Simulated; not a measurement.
# CuCl: the band gap up the ladder of functionals

An exercise on one series of results from a longer session: the logs are not shown, and one member is left open.

The runs shown are made with an electronic-structure code. PAW datasets, plane waves. Computed at 0 K without zero-point motion; spin polarisation is off.

## The structure to begin with

The cell was relaxed beforehand with r2SCAN.

It is cubic, F-43m (No. 216); conventional cell a = 5.358 Å, 19.22 Å³ an atom. Near Cu stand 4 Cl at 2.32 Å; near Cl stand 4 Cu at 2.32 Å.

As a file:

```
Cu Cl
1.0
     0.00000    2.67876    2.67876
     2.67876    0.00000    2.67876
     2.67876    2.67876    0.00000
Cu Cl
1 1
Direct
  0.00000 0.00000 0.00000
  0.25000 0.25000 0.25000
```

Set-up of the first run:

The input, input.yaml:

```yaml
crystal:
  lattice:
    - [0.0, 2.6787561796, 2.6787561796]
    - [2.6787561796, 0.0, 2.6787561796]
    - [2.6787561796, 2.6787561796, 0.0]
  atoms:
    - { symbol: Cu, position: [0.0, 0.0, 0.0] }
    - { symbol: Cl, position: [0.25, 0.25, 0.25] }
kpoints:
  mp_grid: { grid: [8, 8, 8] }
  band_path:
    path:
      - [[0.0, 0.0, 0.0], [-0.5, -0.5, 1.135361107581e-34], [-0.375, -0.375, 0.25]]
      - [[-0.375, -1.639749954353e-17, 0.375], [0.0, 0.0, 0.0], [-1.093166636235e-17, -1.093166636235e-17, 0.5], [-0.5, -0.25, 0.25], [-0.5, -0.5, 1.135361107581e-34]]
    npoints: 10
hamiltonian:
  xc: pbe
scf:
  occupations: { method: fermi_dirac, width: 0.02 }
  n_extra_bands: 4
output:
  forces: true
  stress: true
  eigenvalues: true
  write_density: true
  write_potential: true
  elf: true
  volumetric_format: npy
```

The run is started by

```sh
$ dft run input.yaml --threads 4 --pin off --max-ram 7372MiB --backend cpu --events-out ev --progress --plain --runs-dir out
```

Among the steps run: Band structure with PBE; Single point with r2SCAN; Single point with HSE06; PBE0; LDA; DDH-PBE0 at the same geometry; r2SCAN0; LC-ωPBE.

One of the session's tables, all rows but one given; the rest of the session is left out.

```
   level  gap (eV)
     PBE         ?
  r2SCAN      0.97
   HSE06      2.41
    PBE0      3.12
     LDA      0.45
DDH-PBE0      2.51
 r2SCAN0      3.39
 LC-ωPBE      7.57
```

Q: Estimate the row for PBE from the others.

**Answer.** gap (eV): 0.60. In the column «gap (eV)» it lies between LDA (0.45) and r2SCAN (0.97).

Meshes: PBE 8×8×8, r2SCAN 8×8×8, HSE06 6×6×6, PBE0 6×6×6, LDA 8×8×8, DDH-PBE0 6×6×6, r2SCAN0 6×6×6, LC-ωPBE 6×6×6.

In words: The gap runs from 0.45 eV (LDA) to 7.57 eV (LC-ωPBE). PBE reaches 25 % of the HSE06 value, and r2SCAN 40 %. PBE0 lies 0.71 eV above HSE06, which differs from it by screening the long-range exchange. The calculation is for fixed nuclei; the measurement holds lattice motion too.

To keep in mind: Warnings in the runs' records: stress scf threshold loose, stress exchange threshold loose.

Cost: 8 timed runs behind this (inputs of 2 atoms) needed 1.2 to 29 s of wall time each (median 16 s), on 4 threads of Arm Neoverse V2. Of these: PBE band structure, 1.2 s; LDA single point, 1.3 s; r2SCAN single point, 1.6 s; PBE0 single point, 19 s; HSE06 single point, 19 s; r2SCAN0 single point, 29 s. This isn't a like-for-like benchmark. The hosts were shared, and the program was a development build.
